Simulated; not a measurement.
**NbO (CsCl type): equation of state and elastic constants**

How stiff is NbO (CsCl type)? Energies and pressures are computed at volumes on both sides of the relaxed cell and fitted, then the elastic tensor. The start comes from a prototype table, not from a measured structure.

Program: an electronic-structure code. Level of theory: DFT PBEsol, scalar-relativistic, plane waves, PAW. These are calculated values, not measurements.

### Step 1. Starting point

Symmetry: Pm-3m, No. 221, cubic system. Conventional cell: a = 2.776 Å, b = 2.776 Å, c = 2.776 Å, α = 90.00°, β = 90.00°, γ = 90.00°. Around Nb (site symmetry m-3m) lie 8 O at 2.40 Å. Around O (site symmetry m-3m) lie 8 Nb at 2.40 Å.

Structure file:

```cif
data_structure
_symmetry_space_group_name_H-M 'Pm-3m'
_symmetry_Int_Tables_number 221
_cell_length_a 2.7756
_cell_length_b 2.7756
_cell_length_c 2.7756
_cell_angle_alpha 90.000
_cell_angle_beta 90.000
_cell_angle_gamma 90.000
_cell_volume 21.38
loop_
_atom_site_label
_atom_site_type_symbol
_atom_site_symmetry_multiplicity
_atom_site_Wyckoff_symbol
_atom_site_fract_x
_atom_site_fract_y
_atom_site_fract_z
_atom_site_occupancy
Nb1 Nb 1 a 0.00000 0.00000 0.00000 1
O1 O 1 b 0.50000 0.50000 0.50000 1
```

This cell comes from an earlier session at PBEsol: 10.692 Å³/atom at 0.00 GPa, on a 12×12×12 mesh.

Volume factors to run: 0.980, 1.020, 0.960, 1.040.

### Step 2. Volume × 0.980

Input file input.yaml:

```yaml
crystal:
  lattice:
    - [2.7569973051, 0.0, 0.0]
    - [0.0, 2.7569973051, 0.0]
    - [0.0, 0.0, 2.7569973051]
  atoms:
    - { symbol: Nb, position: [0.0, 0.0, 0.0], spin: 0.05 }
    - { symbol: O, position: [0.5, 0.5, 0.5] }
basis:
  ecutwfc: 420
  ecutrho_ratio: 4
kpoints:
  mp_grid: { grid: [12, 12, 12] }
hamiltonian:
  xc: pbesol
scf:
  occupations: { method: gaussian, width: 0.05 }
output:
  forces: true
  stress: true
  eigenvalues: true
  populations: true
magnetization:
  spin_polarized: true
```

Started as:

```
> dft run input.yaml --threads 4 --pin off --max-ram 4096MiB --backend cpu --events-out ev --progress --plain --runs-dir out
```

The runs that follow: Scaling the volume by 1.020; Scaling the volume by 0.960; At 1.040 of the relaxed volume; Elastic constants, atoms relaxed.

What does the calculation give? Wanted: V0; B0; B0′; scatter of the fit; C11, C12, C44.

**Answer**, as computed:

| quantity | value |
| --- | --- |
| V0 | 10.690 Å³/atom |
| B0 | 257 GPa |
| B0′ | 4.8 |
| scatter of the fit | 0.010 meV/atom |
| C11, C12, C44 | 294, 239, -84 GPa |

In words: A third-order Birch–Murnaghan fit puts the minimum at 10.69 Å³/atom with a bulk modulus of 257 GPa, a stiff solid. One per cent of compression takes about 2.6 GPa. The tensor has a negative eigenvalue (-84 GPa), so the cell is mechanically unstable at this level. These are values at 0 K without zero-point motion. A run loses the moments it was seeded with; other starts can end magnetic. A separate test found that a distortion of this cell lowers its energy, so it is no minimum.

Time and hardware: 6 of the runs behind this (inputs of 2 atoms) took 8.3 to 42 s of wall time each (median 9.3 s), on 4 threads of Intel Xeon at 2.5 GHz (Skylake/Cascade Lake). Of these: PBEsol single point (4 runs), 8.3 to 9.5 s each; PBEsol elastic-constant run, 42 s. Each time covers all that its run computed. The hosts were shared with other jobs. The program was a development build.
